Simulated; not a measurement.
Level of theory: DFT PBE, scalar-relativistic, plane waves, PAW, and for the lanthanide a 4f-in-core norm-conserving potential. All cells share a 690 eV cutoff and Γ-centred k meshes spaced about 0.3 Å⁻¹ or finer (0.25 for metals, 2π included). No spin polarisation.

This relaxed Ho₄S cell comes from a structure search over trial cells.

```cif
data_structure
_symmetry_space_group_name_H-M 'P-3m1'
_symmetry_Int_Tables_number 164
_cell_length_a 3.6589
_cell_length_b 3.6589
_cell_length_c 11.9742
_cell_angle_alpha 90.000
_cell_angle_beta 90.000
_cell_angle_gamma 120.000
_cell_volume 138.83
loop_
_atom_site_label
_atom_site_type_symbol
_atom_site_symmetry_multiplicity
_atom_site_Wyckoff_symbol
_atom_site_fract_x
_atom_site_fract_y
_atom_site_fract_z
_atom_site_occupancy
Ho1 Ho 2 d 0.33333 0.66667 0.85635 1
Ho2 Ho 2 d 0.33333 0.66667 0.38425 1
S1 S 1 a 0.00000 0.00000 0.00000 1
```

Problem. Is it a true minimum?

Solution. As far as tested, yes. The phonons on a 2×2×1 q mesh of the computed 5-atom cell show no imaginary mode. (Phonon run: 12×12×4 k mesh, Gaussian smearing of 0.10 eV.) After random moves of the atoms it relaxes back. The optical modes at Γ run from 44 to 287 cm⁻¹, and the highest mode on the mesh lies at 301 cm⁻¹. Ho on its first site is surrounded by 3 S at 2.72 Å, 9 Ho at 3.57–3.66 Å and 3 Ho at 4.04 Å; Ho on its second site is surrounded by 12 Ho at 3.49–3.66 Å; S has 6 Ho at 2.72 Å. The phonon run warned that its eigensolver hadn't fully converged.

Phonons of metals hang on the k mesh and the smearing.

The lanthanide is trivalent by construction, without f bands, f moments or other valences.

Wall times, where recorded: PBE cell relaxation (5 atoms), 82 s on one thread; PBE phonon run, 5.2 min on 3 threads. They ran on Intel Xeon 6975P-C (Granite Rapids). Launch command of the longer: `dft run input.yaml --threads 3 --pin off --max-ram 8448MiB --backend cpu --events-out ev --progress --plain --runs-dir out`. Each time covers all that its run computed. The hosts were shared, and the program was a development build.
